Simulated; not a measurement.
**GaP (wurtzite) under strain**

Wurtzite GaP, relaxed with r2SCAN. The symmetry is P6_3mc (No. 186, hexagonal); a = 3.842 Å, c = 6.337 Å in the conventional setting, 20.25 Å³ an atom. Ga has 4 P at 2.36–2.37 Å; P has 4 Ga at 2.36–2.37 Å.

The axes x, y and z are those of this cell:
```yaml
crystal:
  lattice:
    - [3.84211, 0.00000, 0.00000]
    - [-1.92106, 3.32737, 0.00000]
    - [0.00000, 0.00000, 6.33699]
  atoms:
    - { symbol: Ga, position: [0.33333, 0.66667, 0.00059] }
    - { symbol: Ga, position: [0.66667, 0.33333, 0.50059] }
    - { symbol: P, position: [0.33333, 0.66667, 0.37441] }
    - { symbol: P, position: [0.66667, 0.33333, 0.87441] }
```

Unstrained: PBE gives a direct gap of 1.371 eV at Γ. r2SCAN gives a direct gap of 1.740 eV at Γ. With HSE06 the gap is 2.175 eV and direct, at Γ. Meshes: PBE 12×12×4, r2SCAN 12×12×4, HSE06 6×6×4. Strains are changes of length per length, and xy shears are angles. After each strain the atoms were relaxed again with r2SCAN within the symmetry that the strain leaves, so tilts or polar shifts that break it weren't tested; points keep the names that they have in the unstrained zone. Values at 0 K without nuclear motion; spin polarisation is off, and the phase may be a hypothetical one.

Changes of the least gap in eV (an overlap counts as a negative gap):
```tsv
strain	volume change (%)	space group	PBE	r2SCAN	HSE06	energy rise, r2SCAN (meV/atom)
isotropic +1.0 % on every length	+3.0	P6_3mc	-0.075	-0.084	-0.088	4.8
xy shear, engineering strain (angle) +2.5 %	0.0	P2_1	-0.096	-0.226	-0.226	2.3
epitaxial -0.5 % in the xy plane, free normal strain +0.17 %	-0.8	P6_3mc	+0.080	+0.003	+0.003	0.7
isotropic -3.0 % on every length	-8.7	P6_3mc	+0.014	-0.095	-0.101	49.5
```

Isotropic +1.0 % on every length. HSE06: the gap goes from 2.175 to 2.087 eV (-0.088 eV); with r2SCAN the top three valence levels at Γ, grouped 2+1 from the top over 195 meV, become 2+1 over 183 meV. Stress change with r2SCAN, compression positive: xx -2.42, yy -2.42, zz -2.48 GPa. For HSE06, dE_g/d ln V = -2.9 eV over this step.

Xy shear, engineering strain (angle) +2.5 %. HSE06: the gap goes from 2.175 to 1.949 eV (-0.226 eV); it turns from direct (Γ) to indirect (Γ → M [(1/2, 1/2, 0)]); the M points, equivalent before, split by 371 meV, and the conduction bottom lies at those like (1/2, 1/2, 0); with r2SCAN the top three valence levels at Γ, grouped 2+1 from the top over 195 meV, become 1+1+1 over 281 meV. Stress change with r2SCAN, compression positive: xx -0.01, yy +0.05, zz -0.01, xy -1.47 GPa.

Epitaxial -0.5 % in the xy plane, free normal strain +0.17 %. HSE06: the gap goes from 2.175 to 2.178 eV (+0.003 eV); it turns from direct (Γ) to indirect (Γ → (0, 0.453, 0.370)); with r2SCAN the top three valence levels at Γ, grouped 2+1 from the top over 195 meV, become 2+1 over 252 meV. Stress change with r2SCAN, compression positive: xx +1.08, yy +1.08, zz +0.02 GPa.

Isotropic -3.0 % on every length. HSE06: the gap goes from 2.175 to 2.074 eV (-0.101 eV); it turns from direct (Γ) to indirect (Γ → M); with r2SCAN the top three valence levels at Γ, grouped 2+1 from the top over 195 meV, become 2+1 over 242 meV. Stress change with r2SCAN, compression positive: xx +9.60, yy +9.60, zz +10.03 GPa.

Where an edge lies off the special points, it is a point of the mesh or the k point where a search put PBE's edge or least direct gap, reused for the other functionals, whose own edges may lie a little apart.

The meshes of the hybrids are coarse, so their gaps aren't converged to the digits shown.

The splittings at Γ are without spin-orbit coupling, which regroups them where it is of like size or larger.

Wall-clock times with 4 atoms in the input: PBE single point (5 runs), 3.6 to 14 s each; r2SCAN single point (5 runs), 7 to 23 s each; HSE06 single point (5 runs), 99 s to 3.3 min each. They ran on 4 threads of Intel Xeon at 2.7 GHz. Launch command: `dft run input.yaml --threads 4 --pin off --max-ram 4608MiB --backend cpu --events-out ev --progress --plain --runs-dir out`. Each time covers all that its run computed. The hosts were shared, so the times are rough. The program was a development build.
